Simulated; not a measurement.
**Field gradients at the nuclei in CuBiP₂Se₆**

The cell is a refined structure from the COD, ions relaxed with PBE at fixed cell.

```cif
data_CuBiP2Se6
_symmetry_space_group_name_H-M 'P-31c'
_symmetry_Int_Tables_number 163
_cell_length_a 6.5410
_cell_length_b 6.5410
_cell_length_c 13.2630
_cell_angle_alpha 90.000
_cell_angle_beta 90.000
_cell_angle_gamma 120.000
loop_
_atom_site_label
_atom_site_type_symbol
_atom_site_symmetry_multiplicity
_atom_site_Wyckoff_symbol
_atom_site_fract_x
_atom_site_fract_y
_atom_site_fract_z
Cu Cu 2 a 0.0000 0.0000 0.7500
Bi Bi 2 d 0.3333 0.6667 0.7500
P P 4 f 0.6667 0.3333 0.6640
Se Se 12 i 0.3227 0.2940 0.6188
```

One atom of each set is listed.

Method: Kohn–Sham DFT, r2SCAN, plane waves and PAW, scalar-relativistic, 500 eV cutoff, Γ-centred 5×5×2 k-points, Fermi–Dirac smearing 0.02 eV.

V_zz is the principal component of the electric field gradient with the largest magnitude, η = (V_xx − V_yy)/V_zz and C_Q = eQV_zz/h.

63Cu: I = 3/2, Q = -220.0 mb; Bi-209: I = 9/2, Q = -516.0 mb. Quadrupole moments are those of Pyykkö's year-2017 table.

```json
{"site": "Cu", "atoms": "2", "first shell": "6 Se at 2.67 Å", "V_zz (10²¹ V/m²)": "-0.82", "η": "0.00", "C_Q (MHz)": "4.36"}
{"site": "Bi", "atoms": "2", "first shell": "6 Se at 2.97 Å", "V_zz (10²¹ V/m²)": "1.74", "η": "0.00", "C_Q (MHz)": "-21.7"}
{"site": "P", "atoms": "4", "first shell": "3 Se at 2.22 Å, 1 P at 2.28 Å", "V_zz (10²¹ V/m²)": "-0.63", "η": "0.00", "C_Q (MHz)": "–"}
{"site": "Se", "atoms": "12", "first shell": "1 P at 2.22 Å, 1 Cu at 2.67 Å; also 1 Bi at 2.97 Å", "V_zz (10²¹ V/m²)": "42.8", "η": "0.41", "C_Q (MHz)": "–"}
```

An axis of threefold or higher order runs through Cu, Bi and P, so V_zz lies along it and η is zero. The structure holds P–P bonds (2.28 Å). At Se V_zz points along the shorter of its two bonds, to P (within 4°).

P, Se have no stable isotope with a ground-state quadrupole moment in the table, so no C_Q is given.

The largest force is 0.3 eV/Å, so the atoms aren't at the calculated equilibrium and relaxing them would move these values. Spin–orbit coupling is left out, which by the program's warning shifts gradients at and beside heavy atoms such as Bi by some per cent, and by up to a factor of two. With a gap of 0.9 eV on this mesh, small gradients can still move by 0.1 × 10²¹ V/m² or more as the k-mesh gets denser.

The run behind this (20 atoms in its input) needed 80 s on one thread of Intel Xeon 6975P-C (Granite Rapids), with a peak memory of 2.2 GiB. Launch command: `dft run input.yaml --threads 1 --pin off --max-ram 3072MiB --backend cpu --events-out ev --progress --plain --runs-dir out`. The host was shared with other jobs. The program was a development build.
